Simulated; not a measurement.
## Notes on BIO

```
CELL_PARAMETERS angstrom
3.45601 -0.00040 -0.00054
-0.00040 3.44498 -0.00433
-0.00129 -0.01032 8.22312
ATOMIC_POSITIONS crystal
B 0.74460 0.72599 0.38286
B 0.27970 0.25356 0.61855
I 0.24620 0.26453 0.17277
I 0.77910 0.74108 0.83041
O 0.73640 0.25068 0.51487
O 0.22779 0.77509 0.48771
```

Method: r2SCAN, no spin polarisation; PAW, plane waves to 500 eV, 5×5×3 (shifted by 0.5, 0.5, 0.5 steps) mesh, fermi-dirac occupations (width 0.0766 eV), atoms fixed.

(1) Is there a gap?

(2) Give the Bader charges.

(3) Which atom feels the largest force, and which way?

(4) What is the formation energy?

(5) Is the cell too large or too small?

Origin: a known structure type with other elements, at an estimated volume, so it need not be a known compound. Caveats: many states at the Fermi level without spin polarisation, so a magnetic state may lie lower; the k mesh is coarse if the cell is a metal; atoms or cell far from equilibrium.

Results:

(1) It is a metal, with about 4.5 states/eV a cell as the mean within 0.25 eV of the Fermi level, mostly I p (68 %) and O p (14 %).

(2) Bader charges in e: B +1.11 to +1.16, I -0.01, O -1.15 to -1.09. In the mean B gives up most and O takes most.

(3) The largest is on B2: 4.54 eV/Å, components (1.10, -0.52, -4.37). It makes 48° with the line to a nearest neighbour, O5 at 1.79 Å.

(4) 0.75 eV an atom against the elements' usual phases (free molecules for gases, crystals otherwise, with no correction for O₂ or N₂), so at this geometry it isn't bound against them. Relaxing would lower it.

(5) The pressure is -13.2 GPa (compression positive), so with the atoms held at these fractions the cell would first shrink; the forces are large, so a full relaxation may end otherwise. The principal stresses -18.9, -12.4, -8.3 GPa differ, so its shape would change too.

Timing: the run behind this (6 atoms in its input) took 49 s of wall time on one thread (processor not recorded). The program was a development build.
